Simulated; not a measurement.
Below is a relaxed structure of Mg3Zn2Te5. The cell was found from a structure generator's guess, not taken from experiment.

Computed with DFT PBE, scalar-relativistic, plane waves, PAW. Cutoff 420 eV, Γ-centred mesh, Gaussian smearing, no spin polarisation.

```xyz
10
Lattice="2.0811 1.2016 17.1371 -2.0811 1.2016 17.1371 0.0000 -2.4031 17.1371" Properties=species:S:1:pos:R:3 pbc="T T T"
Mg    0.0000    0.0000   15.3979
Mg    0.0000    0.0000   25.7056
Mg    0.0000    0.0000   36.0133
Zn    0.0000    0.0000   46.2546
Zn    0.0000    0.0000    5.1566
Te    0.0000    0.0000   30.7566
Te    0.0000    0.0000   10.3434
Te    0.0000    0.0000   41.0679
Te    0.0000    0.0000   20.6547
Te    0.0000    0.0000    0.0000
```

Energies over the elements count from the elements' standard structures at the same level, with no fitted energy shifts.

Task: Find its symmetry and describe it.

Result: R-3m (No. 166), with Mg and Zn ordered on rock salt sites. Conventional cell: a = 4.162 Å, c = 51.411 Å. Mg on a site of symmetry 3m is surrounded by 6 Te at 2.97–2.99 Å; Mg on a site of symmetry -3m is surrounded by 6 Te at 2.99 Å; around Zn lie 6 Te at 2.91 Å; around Te on a site of symmetry 3m lie 3 Zn at 2.91 Å and 3 Mg at 2.99 Å; 2 more sites not described.

Task: How far does it lie from the elements in energy?

Result: −0.53 eV/atom. It lies below the elements, which doesn't yet make it stable against other compounds or structures.

Task: Is it a metal?

Result: Yes, bands cross the Fermi level on the 12×12×12 mesh.

The last run used a 12×12×12 mesh for its 10-atom cell and Gaussian smearing of 0.10 eV. These runs have no spin–orbit coupling, which can matter for Te. The reference form of Te is held partly by dispersion forces, which this level lacks. A structure relaxed within its symmetry needn't be a true minimum.

Wall times with 10 atoms in the input, where recorded: PBE single point, 19 s; PBE cell relaxation (2 runs), 83 s to 7.2 min each. They ran on 4 threads of AMD EPYC 7R43 (Zen 3). Launch command: `dft run input.yaml --threads 4 --pin off --max-ram 8192MiB --backend cpu --events-out ev --progress --plain --runs-dir out`. This isn't a like-for-like benchmark. The hosts were shared, so the times are rough. The program was a development build.
